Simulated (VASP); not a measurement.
The system is Te2Pt.

```
Te Pt
1.0
     4.21808    0.00000    0.00000
    -2.10904    3.65297    0.00000
     0.00000    0.00000    4.86350
Te Pt
2 1
Direct
  0.33333 0.66667 0.50000
  0.66667 0.33333 0.50000
  0.00000 0.00000 0.00000
```

The cell was built by a generator and needn't be a form met in nature.

* Program: VASP 6.6.1
* Task: relaxation of cell and atoms
* Functional: PBE
* Potentials or basis: VASP PAW PBE potentials, release 64 (Te, Pt)
* Cutoff: 520 eV
* k mesh: 6 × 6 × 4
* Occupations: gaussian, width 0.15 eV
* Spin: no spin polarisation

At the start: pressure 30.0 GPa; volume 24.98 Å³/atom.

Problem. Where does the relaxation end?

Solution. Over 17 steps the energy falls by 1904.7 meV/atom and the volume is 23.65 Å³/atom (-5.3 %); space group P6/mmm (No. 191, to 0.05 Å).

Step by step:
```tsv
step	energy change (eV)	largest force (eV/Å)	pressure (GPa)	volume (Å³)
1	0.0000	0.0000	29.96	74.94
2	-2.1069	0.0000	-8.94	130.22
3	-3.4870	0.0000	-4.36	101.08
4	-3.4891	0.0000	-4.46	100.53
5	-3.4522	0.0000	-2.30	96.69
6	-3.4893	0.0000	-4.11	99.78
7	-4.0442	0.0000	-4.14	90.83
8	-5.4931	0.0000	11.19	63.90
9	-5.0824	0.0000	-1.30	75.08
10	-5.4796	0.0000	3.27	68.80
11	-5.5509	0.0000	5.45	66.57
12	-5.5525	0.0000	7.51	65.65
13	-5.3313	0.0000	9.18	66.24
14	-5.6079	0.0000	7.22	65.89
15	-5.7133	0.0000	0.10	70.85
16	-5.7133	0.0000	-0.15	70.90
17	-5.7141	0.0000	-0.03	70.95
```

Final structure:
```cif
data_structure
_symmetry_space_group_name_H-M 'P 1'
_symmetry_Int_Tables_number 1
_cell_length_a 5.1804
_cell_length_b 5.1804
_cell_length_c 3.0527
_cell_angle_alpha 90.000
_cell_angle_beta 90.000
_cell_angle_gamma 120.000
_cell_volume 70.95
loop_
_atom_site_label
_atom_site_type_symbol
_atom_site_fract_x
_atom_site_fract_y
_atom_site_fract_z
_atom_site_occupancy
Te1 Te 0.33333 0.66667 0.50000 1
Te2 Te 0.66667 0.33333 0.50000 1
Pt1 Pt 0.00000 0.00000 0.00000 1
```

Run time: the PBE cell relaxation behind this (3 atoms in its input) needed 98 s (wall time) on one MPI rank of AMD EPYC 9R45 (Zen 5). Command: `mpirun -np 1 vasp_std > vasp.out`. The host was shared with other jobs, which can slow a run.
